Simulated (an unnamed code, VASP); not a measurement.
**Ta2Si in VASP and in the unnamed code**

File INCAR:

```
SYSTEM = Ta2Si
  PREC = Accurate
  ENCUT = 520
  EDIFF = 1E-6
  ISMEAR = 0
  SIGMA = 0.05
  LREAL = .FALSE.
  LASPH = .TRUE.
  NELM = 80
  ALGO = Fast
  ISIF = 2
  LWAVE = .FALSE.
  LCHARG = .TRUE.
  GGA = PS
  LELF = .TRUE.
  LVHAR = .TRUE.
  NBANDS = 20
```

The input KPOINTS:

```
Automatic mesh
0
G
  10 10 10
  0 0 0
```

The input POSCAR:

```
Ta2Si
1.0
    0.0000000000      2.9945438870      2.9945438870
    2.9945438870      0.0000000000      2.9945438870
    2.9945438870      2.9945438870      0.0000000000
Ta Si
2 1
Direct
    0.2500000000      0.2500000000      0.2500000000
    0.7633576269      0.7633576269      0.7366423731
    0.0000000000      0.0000000000      0.0000000000
```

Input for the unnamed code:

```yaml
crystal:
  lattice:
    - [0.0, 2.994543887, 2.994543887]
    - [2.994543887, 0.0, 2.994543887]
    - [2.994543887, 2.994543887, 0.0]
  atoms:
    - { symbol: Ta, position: [0.25, 0.25, 0.25] }
    - { symbol: Ta, position: [0.7633576269, 0.7633576269, 0.7366423731] }
    - { symbol: Si, position: [0.0, 0.0, 0.0] }
basis:
  ecutwfc: 420
  ecutrho_ratio: 4
kpoints:
  mp_grid: { grid: [10, 10, 10] }
hamiltonian:
  xc: pbesol
scf:
  occupations: { method: gaussian, width: 0.05 }
output:
  forces: true
  stress: true
  eigenvalues: true
```

Alike in both runs: task single point; functional PBEsol; k mesh 10 × 10 × 10; occupations gaussian, width 0.05 eV; no spin polarisation.

|  | VASP | unnamed code |
| --- | --- | --- |
| version | VASP 6.6.1 | unnamed code |
| potentials or method | VASP PAW PBE potentials, release 64 (Ta_pv, Si) | scalar-relativistic, plane waves, PAW |
| plane-wave cutoff (eV) | 520 | 420 |
| valence electrons in the cell | 26 | 30 |

```csv
,VASP,unnamed code,unnamed code less VASP
gap on the k mesh at the Fermi level (eV),none,none,-
pressure (GPa),0.6,0.4,-0.22
largest component of the traceless stress (GPa),1.65,1.64,-0.009
rms of the force components (eV/Å),0.284,0.284,-0.0005
```

Atom by atom the forces differ by 0.001 eV/Å (rms over components). A gap of «none» marks a metal or a gap that the smearing closes. The two sets of potentials don't hold the same shells in valence.

Caveats: the PAW data sets were made with another functional, which shifts forces and pressure a little (VASP). Spin-orbit coupling is left out, which matters for the levels of Ta.
